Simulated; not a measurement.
Theory: DFT PBE, scalar-relativistic, plane waves, PAW. All cells share a 420 eV cutoff and Γ-centred k meshes spaced at most about 0.3 Å⁻¹ (about 0.25 or finer for metals, 2π included). No spin polarisation.

Temperature and zero-point effects are left out.

Two forms of Sn₄F were relaxed alike.

1.

```yaml
crystal:
  lattice:
    - [5.01546, 0.00000, 0.00000]
    - [0.00000, 5.01546, 0.00000]
    - [0.00000, 0.00000, 6.72588]
  atoms:
    - { symbol: Sn, position: [0.00000, 0.50000, 0.00000] }
    - { symbol: Sn, position: [0.50000, 0.00000, 0.00000] }
    - { symbol: Sn, position: [0.00000, 0.00000, 0.27303] }
    - { symbol: Sn, position: [0.00000, 0.00000, 0.72697] }
    - { symbol: F, position: [0.50000, 0.50000, 0.00000] }
```

2.

```yaml
crystal:
  lattice:
    - [-3.18742, 3.18742, 3.18742]
    - [3.18742, -3.18742, 3.18742]
    - [3.18742, 3.18742, -3.18742]
  atoms:
    - { symbol: Sn, position: [0.00000, 0.00000, 0.50000] }
    - { symbol: Sn, position: [0.50000, 0.00000, 0.00000] }
    - { symbol: Sn, position: [0.00000, 0.50000, 0.00000] }
    - { symbol: Sn, position: [0.50000, 0.50000, 0.50000] }
    - { symbol: F, position: [0.00000, 0.00000, 0.00000] }
```

Problem. Which is lower in energy, and by how much?

Solution. Cell 1 is lower, by 112 meV/atom. Cell 1 has space group P4/mmm (No. 123), 33.8 Å³/atom and no gap on its mesh; cell 2 has space group Im-3m (No. 229), 25.9 Å³/atom and no gap. Counting Sn atoms around F (those within 1.25 times the shortest such distance or 1.15 times the sum of covalent radii, 1.27 where that leaves under three; the shortest distance is added where it exceeds 1.18 times the sum of covalent radii), cell 1 has F 4 from 2.5 Å and cell 2 has F 8 from 2.8 Å. The lower one is the more open, so pressure narrows the difference. In cell 1, around Sn on a site of symmetry mmm lie 2 F at 2.51 Å, 4 Sn at 3.11 Å and 4 Sn at 3.55 Å; Sn on a site of symmetry 4mm is surrounded by 5 Sn at 3.05–3.11 Å, 1 Sn at 3.67 Å and 4 F at 3.99 Å; around F lie 4 Sn at 2.51 Å and 8 Sn at 3.99 Å. In cell 2, around Sn lie 2 F at 2.76 Å and 6 Sn at 3.19 Å; F has 8 Sn at 2.76 Å (long against covalent radii, as for large ions). Both come from invented guesses. The lowest form computed isn't among them: it has space group P2_1/c (No. 14), 25.9 Å³/atom and lies 58 meV/atom below the best shown.

Cells relaxed within their symmetry can be saddle points. Some candidate types were left out of the draw beforehand, so a known form may be missing.
